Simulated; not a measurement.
Method: DFT PBE, scalar-relativistic, plane waves, PAW. Cutoff 420 eV, Γ-centred meshes of about 0.25 Å⁻¹ or finer for metals and 0.3 Å⁻¹ for insulators (2π included), Gaussian smearing. No spin polarisation.

Temperature and zero-point effects are left out.

Two forms of Mg4Se were relaxed alike.

A.

```yaml
crystal:
  lattice:
    - [-1.79034, 1.79034, 8.52270]
    - [1.79034, -1.79034, 8.52270]
    - [1.79034, 1.79034, -8.52270]
  atoms:
    - { symbol: Mg, position: [0.40952, 0.40952, 0.00000] }
    - { symbol: Mg, position: [0.79989, 0.79989, 0.00000] }
    - { symbol: Mg, position: [0.20011, 0.20011, 0.00000] }
    - { symbol: Mg, position: [0.59048, 0.59048, 0.00000] }
    - { symbol: Se, position: [0.00000, 0.00000, 0.00000] }
```

B.

```yaml
crystal:
  lattice:
    - [3.26398, -5.84717, 0.00000]
    - [3.26398, 5.84717, 0.00000]
    - [0.00000, 0.00000, 6.26925]
  atoms:
    - { symbol: Mg, position: [0.49384, 0.21624, 0.81443] }
    - { symbol: Mg, position: [0.50616, 0.78376, 0.81443] }
    - { symbol: Mg, position: [0.99384, 0.71624, 0.68557] }
    - { symbol: Mg, position: [0.78376, 0.50616, 0.18557] }
    - { symbol: Mg, position: [0.71624, 0.99384, 0.31443] }
    - { symbol: Mg, position: [0.21624, 0.49384, 0.18557] }
    - { symbol: Mg, position: [0.28376, 0.00616, 0.31443] }
    - { symbol: Mg, position: [0.00616, 0.28376, 0.68557] }
    - { symbol: Se, position: [0.00000, 0.00000, 0.00000] }
    - { symbol: Se, position: [0.50000, 0.50000, 0.50000] }
```

Question: Which form is favoured at zero pressure, and by what margin per atom?

Answer: A is lower, by 14 meV/atom. A has space group I4/mmm (No. 139), 21.9 Å³/atom and no gap on its mesh; B has space group Ccce (No. 68), 23.9 Å³/atom and no gap. Counting Mg atoms around Se (those within 1.25 times the shortest such distance or 1.15 times the sum of covalent radii; a plus sign parts nearer from farther groups), A has Se 8+2 and B has Se 4+4. The denser one is the lower, and pressure would at first widen the difference. In A, Mg on its first site has 4 Se at 2.96 Å, 5 Mg at 3.08–3.15 Å and 5 Mg at 3.57–3.58 Å; Mg on its second site has 8 Mg at 3.05–3.15 Å, 1 Se at 3.41 Å and 5 Mg at 3.57–3.58 Å; Se is surrounded by 8 Mg at 2.96 Å, 2 Mg at 3.41 Å and 4 Se at 3.58 Å. In B, around Mg lie 1 Se at 2.72 Å, 2 Mg at 2.94–3.00 Å and 1 Se at 3.06 Å; Se is surrounded by 4 Mg at 2.72 Å and 4 Mg at 3.06 Å. Both come from trial cells of a structure search, whose lowest cell (P-3m1, 24.3 Å³/atom) lies 77 meV/atom below the lower of the two.

The k mesh leaves some 4 meV/atom of noise in the energy of each metallic cell. Cells relaxed within their symmetry can be saddle points. Some structure types and database cells were kept out of the candidates from the start, so a known form may be missing.

Run times: 3 of the runs behind this (PBE cell relaxation; inputs of 5 to 10 atoms) took 92 s to 3.3 min of wall time each, on one thread of Intel Xeon Platinum 8488C (Sapphire Rapids). Launch command: `dft run input.yaml --threads 1 --pin off --max-ram 2560MiB --backend cpu --events-out ev --progress --plain --runs-dir out`. The hosts were shared, so the times are rough. The program was a development build.
